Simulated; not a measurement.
What does this script print? It uses the program's Python interface.

`run_transition.py`:
```python
# -*- coding: utf-8 -*-
import warnings

import dft as az
import numpy as np

EXTRA_BANDS = 8
XC = 'r2scan'
K_SPACING = 0.3
OCCUPATIONS = 'gaussian'
WIDTH_EV = 0.1


def cu3au(first, second, a):
    return (
        az.Lattice.cubic(a)
        .space_group(221)
        .atom(first, (0, 0, 0))
        .atom(second, (0, 0.5, 0.5))
    )


def reo3(first, second, a):
    return (
        az.Lattice.cubic(a)
        .space_group(221)
        .atom(first, (0, 0, 0))
        .atom(second, (0.5, 0, 0))
    )


def run_phase(name, crystal, pressure=0.0):
    calc = (
        crystal.calculation()
        .scf(extra_bands=EXTRA_BANDS)
        .functional(XC)
        .basis(23 * az.Ry)
        .mixing('msr1', preconditioner='kerker')
        .kpoints(spacing=K_SPACING)
        .occupations(OCCUPATIONS, width=WIDTH_EV)
    )
    calc = calc.relax(force_tolerance=0.01, max_steps=60, cell=True, pressure=pressure)
    return calc.run(threads=1, backend='cpu')


def volume_per_atom(outcome):
    return abs(np.linalg.det(outcome.lattice.cell_ang)) / len(outcome.lattice.sites)

warnings.simplefilter('ignore', az.DeckWarning)

phases = {}
phases['Cu3Au'] = cu3au('Li', 'Mg', 4.39)
phases['ReO3'] = reo3('Li', 'Mg', 4.79)

pressures = [0, 5, 10, 20]
enthalpy, volume = {name: [] for name in phases}, {name: [] for name in phases}
for p in pressures:
    for name, crystal in phases.items():
        o = run_phase(name, crystal, pressure=p)
        volume[name].append(volume_per_atom(o))
        enthalpy[name].append(o.report['energy_sigma0_ev'] / len(o.lattice.sites) + p * volume[name][-1] / 160.21766)
gap = np.array(enthalpy['ReO3']) - np.array(enthalpy['Cu3Au'])
rows = [(p, va, vb, 1000 * d) for p, va, vb, d in zip(pressures, volume['Cu3Au'], volume['ReO3'], gap)]
print('   P (GPa)  V Cu3Au (A^3/atom)  V ReO3 (A^3/atom)  H(ReO3) - H(Cu3Au) (meV/atom)')
for row in rows:
    print(f'{row[0]:10d}  {row[1]:18.3f}  {row[2]:17.3f}  {row[3]:+29.1f}')
crossings = [p0 - g0 * (p1 - p0) / (g1 - g0) for p0, p1, g0, g1 in zip(pressures, pressures[1:], gap, gap[1:]) if g0 * g1 < 0]
print('crossing near', [round(float(p), 1) for p in crossings], 'GPa') if crossings else print('no crossing in this range')
```

Output of `python run_transition.py`:
```text
   P (GPa)  V Cu3Au (A^3/atom)  V ReO3 (A^3/atom)  H(ReO3) - H(Cu3Au) (meV/atom)
         0              21.532             33.981                         +654.2
         5              19.072             26.807                         +953.5
        10              17.509             23.521                        +1164.1
        20              15.481             19.916                        +1482.4
no crossing in this range
```

Caveats:
- These settings explore the input space; cutoff and mesh may be short of convergence.
- The cutoff lies under the one recommended for these potentials.
- Under the recommended cutoff a pressure can be off by several GPa, even in sign.
- At a fixed pressure a relaxation lowers the enthalpy F + PV, while F alone can rise.
- Only these two structures are compared, at zero temperature and with their symmetry kept; either may be hypothetical, and another phase may be lower than both. Differences under about 40 meV an atom lie within the error of mesh and functional.
- The cells are prototypes set up for this calculation and needn't exist.
- The script silences the warnings on its input, which a real study should read.
- Hardware and time: 100 s on 1 thread of Arm Neoverse V2, on a shared host, peak memory 0.49 GiB.

(A comment or docstring line of the script was reworded after the run, the code is as it ran; lines on the test bed's own set-up are left out of the output.)
